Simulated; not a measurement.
A relaxation computed with an electronic-structure code, from input to last step.

```yaml
crystal:
  lattice:
    - [6.2707058169, 0.0725678949, 1.1037056702]
    - [0.0725678949, 7.3257025068, 0.3048857947]
    - [1.1037056702, 0.3048857947, 7.7984845745]
  atoms:
    - { symbol: Li, position: [0.7047140909, 0.8420376456, 0.3338680071] }
    - { symbol: Li, position: [0.1138932912, 0.3887178257, 0.8984724772] }
    - { symbol: Li, position: [0.4652164517, 0.535061241, 0.5429651546] }
    - { symbol: Li, position: [0.7967202031, 0.7738828008, 0.9603463353] }
    - { symbol: Si, position: [0.4528190987, 0.9761770611, 0.1301123782] }
    - { symbol: Si, position: [0.481557805, 0.5327318051, 0.9511096206] }
    - { symbol: Si, position: [0.3991842894, 0.6578111276, 0.2456061931] }
    - { symbol: Si, position: [0.2459413085, 0.7274931108, 0.801497079] }
    - { symbol: Ca, position: [0.133952413, 0.9595107145, 0.5116621345] }
    - { symbol: Ca, position: [0.6903554668, 0.2951507948, 0.221630669] }
    - { symbol: Ca, position: [0.999437981, 0.4811448657, 0.5425772645] }
    - { symbol: Ca, position: [0.5300784034, 0.1472415002, 0.7770631854] }
    - { symbol: Ga, position: [0.0722631759, 0.0028413559, 0.0491080497] }
    - { symbol: Ga, position: [0.0516034349, 0.633522149, 0.1570511707] }
    - { symbol: Ga, position: [0.2133705283, 0.2694292572, 0.2001781077] }
    - { symbol: Ga, position: [0.6614511196, 0.7677019641, 0.6783048782] }
  symmetry: { detect: false }
basis:
  ecutwfc: 420
kpoints:
  mp_grid: { grid: [4, 3, 3] }
hamiltonian:
  xc: pbe
scf:
  occupations: { method: gaussian, width: 0.1 }
  lower_state_search: "off"
output:
  forces: true
  stress: true
  eigenvalues: true
relax:
  adjacent_minimum: "off"
  f_tol: 0.04
  max_steps: 25
  cell: { stress_tol: 0.3 }
```

```bash
dft run input.yaml --threads 4 --pin off --max-ram 9216MiB --backend cpu --events-out ev --progress --plain --runs-dir out
```

Theory: DFT PBE, scalar-relativistic, plane waves, PAW.

Of 15 frames 10 are shown, positions in Å and forces in eV/Å; the SCF threshold varies from step to step. Steps run on the plane waves of an earlier cell, with a Pulay correction in the pressure. The basis is chosen afresh for the last frame, the zero of the energies, and at times for earlier ones too; energy and pressure can step there, also at an unchanged geometry. Where two frames share a geometry here, they differ by under 2 meV/atom and 0.3 GPa. The mark taken_back stands on steps that the optimiser undid.

```xyz
16
Lattice="6.2707 0.0726 1.1037 0.0726 7.3257 0.3049 1.1037 0.3049 7.7985" Properties=species:S:1:pos:R:3:forces:R:3 pbc="T T T" step=1 free_energy_over_end_meV_per_atom=31.58 pressure_GPa=0.07
Li    4.8487    6.3214    3.6382   -0.0319   -0.0042   -0.0264
Li    1.7340    3.1298    7.2509    0.0304   -0.0045   -0.0067
Li    3.5553    4.1190    4.9109   -0.0140    0.0151   -0.0405
Li    6.1121    6.0198    8.6045    0.0103   -0.0339    0.0284
Si    3.0539    7.2237    1.8121    0.2584   -0.0996    0.3196
Si    4.1081    4.2276    8.1111   -0.0304   -0.1320   -0.2986
Si    2.8220    4.9228    2.5565   -0.0744    0.1115    0.0126
Si    2.4796    5.5916    6.7437    0.0058    0.0804    0.2730
Ca    1.4743    7.1948    4.4306    0.0645    0.0166    0.0185
Ca    4.5950    2.2799    2.5803   -0.0102   -0.0045   -0.0309
Ca    6.9009    3.7627    5.4811   -0.0014   -0.0465    0.0171
Ca    4.1923    1.3540    6.6899    0.0113    0.0762   -0.0205
Ga    0.5075    0.0410    0.4636   -0.0260   -0.0778   -0.2532
Ga    0.5429    4.6926    1.4749   -0.0417    0.0992   -0.0908
Ga    1.5785    2.0503    1.8787   -0.1383    0.0196    0.1335
Ga    4.9521    5.8788    6.2539   -0.0125   -0.0158   -0.0351
16
Lattice="6.3933 0.0476 1.1742 0.0548 7.1956 0.2764 1.2052 0.2638 7.8382" Properties=species:S:1:pos:R:3:forces:R:3 pbc="T T T" step=3 free_energy_over_end_meV_per_atom=24.00 pressure_GPa=0.05
Li    4.9652    6.2032    3.6485    0.0197    0.0120    0.0439
Li    1.8965    3.0123    7.2525   -0.0217   -0.0018   -0.0022
Li    3.5957    4.0584    4.9242   -0.0082    0.0171    0.0231
Li    6.2588    5.7497    8.6784   -0.0199   -0.0106   -0.0036
Si    3.1966    7.1209    1.9417   -0.0175    0.0099   -0.0027
Si    4.2182    4.0644    8.0961   -0.0189    0.0390    0.0658
Si    2.8080    4.8192    2.5400   -0.0493    0.0199   -0.0250
Si    2.6174    5.5228    6.8631    0.0386   -0.0419   -0.1045
Ca    1.6223    7.0700    4.5388    0.0138    0.0439    0.0127
Ca    4.6745    2.2573    2.5794    0.0215    0.0401    0.0052
Ca    7.0322    3.6720    5.5702    0.0432   -0.0842   -0.0006
Ca    4.4049    1.2964    6.8113    0.0471   -0.0142   -0.0148
Ga    0.5742    0.0038    0.3136   -0.0564    0.1833    0.1160
Ga    0.5076    4.6017    1.4633    0.0500   -0.0882   -0.0016
Ga    1.5018    1.9530    1.9408    0.0100   -0.1217   -0.1102
Ga    5.0961    5.7315    6.2755   -0.0521   -0.0027   -0.0014
16
Lattice="6.3884 0.0770 1.2664 0.0876 7.2303 0.3078 1.3145 0.3013 7.8698" Properties=species:S:1:pos:R:3:forces:R:3 pbc="T T T" step=4 free_energy_over_end_meV_per_atom=22.04 pressure_GPa=0.04
Li    5.1283    6.3137    3.8541   -0.0398    0.0429   -0.0657
Li    1.9939    3.1123    7.2566    0.0063   -0.0231   -0.0026
Li    3.6738    4.1660    5.0157   -0.0568   -0.0004   -0.0418
Li    6.3864    5.7395    8.7803   -0.0149    0.0151    0.0524
Si    3.3904    7.2015    2.0905    0.0832   -0.2039    0.0851
Si    4.2975    4.1256    8.2157    0.0889    0.0265    0.0271
Si    2.8053    4.9173    2.5966    0.1731    0.1115    0.0008
Si    2.7483    5.6194    6.9475   -0.0705    0.1549    0.0257
Ca    1.7343    7.1442    4.6392    0.0053   -0.0608    0.0231
Ca    4.6743    2.3842    2.6756   -0.0382   -0.0450    0.0846
Ca    7.1106    3.6518    5.6107   -0.0053    0.0497    0.0137
Ca    4.4868    1.3091    6.9356    0.0270    0.0063   -0.0890
Ga    0.3909    0.0781    0.2774   -0.1828   -0.2005   -0.1927
Ga    0.5585    4.6040    1.4560   -0.0424    0.0188    0.0879
Ga    1.5093    1.8270    1.8578    0.0130    0.1178    0.0223
Ga    5.2155    5.7613    6.4093    0.0540   -0.0098   -0.0306
16
Lattice="6.2802 0.0677 1.3210 0.0717 7.2166 0.3450 1.3412 0.3326 7.9905" Properties=species:S:1:pos:R:3:forces:R:3 pbc="T T T" step=6 free_energy_over_end_meV_per_atom=12.84 pressure_GPa=-0.09
Li    5.1389    6.3782    4.0487    0.0332   -0.0055   -0.0199
Li    1.9553    3.1795    7.3684   -0.0124   -0.0176   -0.0121
Li    3.5767    4.2343    5.1602    0.0164   -0.0048    0.0024
Li    6.3188    5.6493    8.9641    0.0315   -0.0259   -0.0199
Si    3.5224    7.1925    2.2202    0.1018   -0.1112   -0.0386
Si    4.2634    4.1498    8.4179    0.0294   -0.1353   -0.0092
Si    2.8349    4.9465    2.6726    0.0900    0.0875   -0.0011
Si    2.7295    5.6992    7.1375   -0.1437    0.0643    0.0761
Ca    1.7813    7.1223    4.7522   -0.0257   -0.0075    0.0054
Ca    4.5514    2.4315    2.9023   -0.0154   -0.0003    0.0107
Ca    7.0238    3.5849    5.6529   -0.0381    0.0041   -0.0082
Ca    4.4477    1.2897    7.0839   -0.0444   -0.0201    0.0467
Ga    0.0556    0.1459    0.0760   -0.0797   -0.0305   -0.2351
Ga    0.5757    4.6138    1.5267   -0.0277    0.0459   -0.0187
Ga    1.4468    1.6702    1.7492    0.0537    0.1337    0.2020
Ga    5.1944    5.7284    6.5687    0.0312    0.0231    0.0196
16
Lattice="6.1857 0.0604 1.3318 0.0582 7.2354 0.3695 1.3298 0.3557 8.0336" Properties=species:S:1:pos:R:3:forces:R:3 pbc="T T T" step=7 free_energy_over_end_meV_per_atom=8.25 pressure_GPa=-0.12
Li    5.1197    6.4461    4.1000    0.0551   -0.0043    0.0057
Li    1.8858    3.2288    7.4483    0.0092   -0.0116   -0.0499
Li    3.5344    4.2814    5.2181   -0.0025    0.0013    0.0145
Li    6.2454    5.6272    9.0294   -0.0192   -0.0037   -0.0361
Si    3.5230    7.1839    2.2315    0.0021   -0.0127    0.0040
Si    4.2083    4.1392    8.4843    0.0498   -0.0546    0.0084
Si    2.8267    4.9576    2.6967    0.0106    0.0532    0.0261
Si    2.6679    5.7451    7.2342   -0.0825   -0.0020    0.0470
Ca    1.7748    7.1341    4.8025   -0.0152    0.0148   -0.0047
Ca    4.4485    2.4312    2.9704    0.0045   -0.0104   -0.0228
Ca    6.9097    3.5873    5.6956   -0.0119   -0.0314   -0.0075
Ca    4.3579    1.2992    7.1395   -0.0351   -0.0114    0.0540
Ga   -0.0445    0.2207   -0.0878    0.0014    0.0717   -0.1157
Ga    0.5610    4.6291    1.5651    0.0061   -0.0737   -0.0346
Ga    1.3945    1.6367    1.7808    0.0324    0.0394    0.0652
Ga    5.1283    5.7722    6.6339   -0.0048    0.0355    0.0465
16
Lattice="6.0716 0.1022 1.3499 0.0998 7.3236 0.4022 1.3375 0.4013 8.0123" Properties=species:S:1:pos:R:3:forces:R:3 pbc="T T T" step=9 free_energy_over_end_meV_per_atom=2.81 pressure_GPa=-0.02
Li    5.2430    6.6096    4.1039    0.0578    0.0120   -0.0198
Li    1.9059    3.3632    7.4072   -0.0048    0.0141   -0.0089
Li    3.5373    4.4361    5.2699    0.0108    0.0446   -0.0130
Li    6.1951    5.7780    9.0909   -0.0039    0.0399   -0.0259
Si    3.4915    7.2813    2.3095   -0.0077    0.0302    0.0771
Si    4.2707    4.2042    8.4834    0.0527    0.0850   -0.0643
Si    2.8064    5.0489    2.7397   -0.0664    0.0197   -0.0190
Si    2.6555    5.8934    7.3505    0.0033   -0.0440   -0.0345
Ca    1.8180    7.2380    4.8761    0.0160   -0.0262    0.0004
Ca    4.3410    2.4789    2.9807   -0.0201   -0.0319   -0.0253
Ca    6.8012    3.6545    5.7699   -0.0051   -0.0073    0.0444
Ca    4.2982    1.3597    7.1808   -0.0234    0.0056   -0.0063
Ga   -0.1614    0.4076   -0.4233   -0.0414   -0.0119    0.0971
Ga    0.5871    4.4729    1.5878    0.0838   -0.0354    0.0179
Ga    1.2861    1.5941    1.7828   -0.0246   -0.0605   -0.0448
Ga    5.1007    5.9496    6.6832   -0.0270   -0.0340    0.0251
16
Lattice="6.0430 0.1400 1.4030 0.1374 7.3539 0.4500 1.3946 0.4573 8.0413" Properties=species:S:1:pos:R:3:forces:R:3 pbc="T T T" step=10 free_energy_over_end_meV_per_atom=5.85 pressure_GPa=0.14 taken_back
Li    5.4239    6.7316    4.2287    0.0431   -0.0201   -0.0730
Li    1.9634    3.4764    7.4152    0.0082   -0.0549    0.0176
Li    3.5795    4.5804    5.3435    0.0231   -0.0159   -0.0762
Li    6.2443    5.8569    9.1902    0.1328    0.1611    0.0592
Si    3.5824    7.3533    2.4569   -0.3332   -0.0665    0.0794
Si    4.3707    4.3161    8.5653    0.0071   -0.0568   -0.1511
Si    2.8055    5.1279    2.8036   -0.0669   -0.0088   -0.0062
Si    2.7263    5.9992    7.4488   -0.0640   -0.0388    0.0408
Ca    1.9039    7.3038    4.9760   -0.0374   -0.0558    0.0082
Ca    4.3180    2.5574    3.0645   -0.0035   -0.0704   -0.0323
Ca    6.8250    3.6739    5.8497   -0.0722    0.0880    0.0782
Ca    4.3054    1.4090    7.2746   -0.0451   -0.0107   -0.1474
Ga   -0.3252    0.4629   -0.5137    0.4037   -0.0199   -0.0392
Ga    0.6510    4.3923    1.6075   -0.0678    0.0790    0.0885
Ga    1.2374    1.4841    1.7245   -0.0152    0.0851    0.2370
Ga    5.1598    6.0301    6.7910    0.0873    0.0054   -0.0836
16
Lattice="6.0507 0.1653 1.3914 0.1632 7.3425 0.4695 1.3825 0.4816 8.0411" Properties=species:S:1:pos:R:3:forces:R:3 pbc="T T T" step=12 free_energy_over_end_meV_per_atom=0.42 pressure_GPa=0.03
Li    5.4711    6.7520    4.1672    0.0130   -0.0110   -0.0064
Li    1.9750    3.4739    7.4606    0.0037   -0.0035   -0.0212
Li    3.6239    4.5929    5.2944    0.0027    0.0025    0.0071
Li    6.2613    5.9654    9.2007   -0.0141    0.0067   -0.0037
Si    3.5292    7.3423    2.4703   -0.0296   -0.0003    0.0112
Si    4.4054    4.3492    8.5130    0.0029    0.0119   -0.0440
Si    2.7983    5.1081    2.7913   -0.0206    0.0161   -0.0042
Si    2.7321    5.9827    7.4533    0.0508   -0.0160    0.0011
Ca    1.8984    7.2974    5.0124    0.0093    0.0048    0.0061
Ca    4.3074    2.5478    3.0174   -0.0149   -0.0485   -0.0194
Ca    6.8273    3.7397    5.9117   -0.0063    0.0274    0.0144
Ca    4.3016    1.4420    7.2600   -0.0178    0.0248    0.0226
Ga   -0.2104    0.4372   -0.4385    0.0117   -0.0213    0.0192
Ga    0.6552    4.3693    1.6314    0.0015    0.0201    0.0327
Ga    1.2219    1.5365    1.8297    0.0085   -0.0160   -0.0015
Ga    5.1626    6.0886    6.7446   -0.0009    0.0020   -0.0141
16
Lattice="5.9965 0.2198 1.3848 0.2303 7.4184 0.4393 1.3627 0.4617 8.0692" Properties=species:S:1:pos:R:3:forces:R:3 pbc="T T T" step=13 free_energy_over_end_meV_per_atom=2.16 pressure_GPa=0.03 taken_back
Li    5.6042    6.8434    4.1054   -0.0211    0.0071    0.0441
Li    1.9234    3.4443    7.4310    0.0058   -0.0339    0.0348
Li    3.6232    4.6544    5.2780    0.0269    0.0222   -0.0189
Li    6.2190    6.0492    9.1639    0.0119    0.0507    0.0315
Si    3.5505    7.3994    2.5050    0.0266    0.0239   -0.0115
Si    4.4276    4.4451    8.4053    0.1736   -0.0748    0.0934
Si    2.7879    5.1844    2.7581    0.0105   -0.0492    0.0253
Si    2.7410    5.9501    7.4575   -0.1265    0.2826   -0.1690
Ca    1.9896    7.4182    5.0706   -0.0185    0.0021    0.0599
Ca    4.2244    2.5768    2.9371    0.0130    0.0490    0.0066
Ca    6.7493    3.9142    5.9126    0.0654   -0.0574   -0.0006
Ca    4.3293    1.5349    7.4024   -0.0186   -0.0943   -0.1460
Ga   -0.1469    0.3571   -0.3678   -0.0437    0.0366    0.0540
Ga    0.6898    4.3364    1.6047   -0.0197   -0.0655   -0.0672
Ga    1.1953    1.5293    1.8921   -0.0912   -0.0397    0.0358
Ga    5.1178    6.2937    6.6700    0.0058   -0.0596    0.0277
16
Lattice="6.0259 0.1957 1.3984 0.1991 7.3795 0.4651 1.3864 0.4834 8.0522" Properties=species:S:1:pos:R:3:forces:R:3 pbc="T T T" step=15 free_energy_over_end_meV_per_atom=0.00 pressure_GPa=0.00
Li    5.5447    6.7999    4.1567    0.0022   -0.0029   -0.0063
Li    1.9840    3.4799    7.4459   -0.0102    0.0081    0.0142
Li    3.6536    4.6504    5.2874   -0.0017   -0.0071   -0.0106
Li    6.2614    6.0375    9.2063   -0.0003   -0.0137    0.0015
Si    3.5284    7.3760    2.5024   -0.0048   -0.0154   -0.0062
Si    4.4523    4.4053    8.4684   -0.0003    0.0128   -0.0115
Si    2.7888    5.1458    2.7839    0.0146   -0.0019   -0.0106
Si    2.7621    6.0044    7.4648    0.0003   -0.0085    0.0174
Ca    1.9508    7.3680    5.0635   -0.0225   -0.0035   -0.0155
Ca    4.2605    2.5601    2.9846    0.0127    0.0396   -0.0045
Ca    6.8176    3.8219    5.9367   -0.0191    0.0017   -0.0036
Ca    4.3031    1.4839    7.3123    0.0052   -0.0057   -0.0052
Ga   -0.2017    0.4143   -0.4042    0.0123   -0.0018    0.0150
Ga    0.6793    4.3367    1.6179    0.0088    0.0010    0.0064
Ga    1.1838    1.5131    1.8684   -0.0057    0.0036    0.0037
Ga    5.1714    6.1881    6.7235    0.0086   -0.0062    0.0157
```

It took 2.9 min on 4 threads of Intel(R) Xeon(R) 6975P-C (Granite Rapids) (shared host), peak memory 1.2 GiB.

The k mesh is coarse.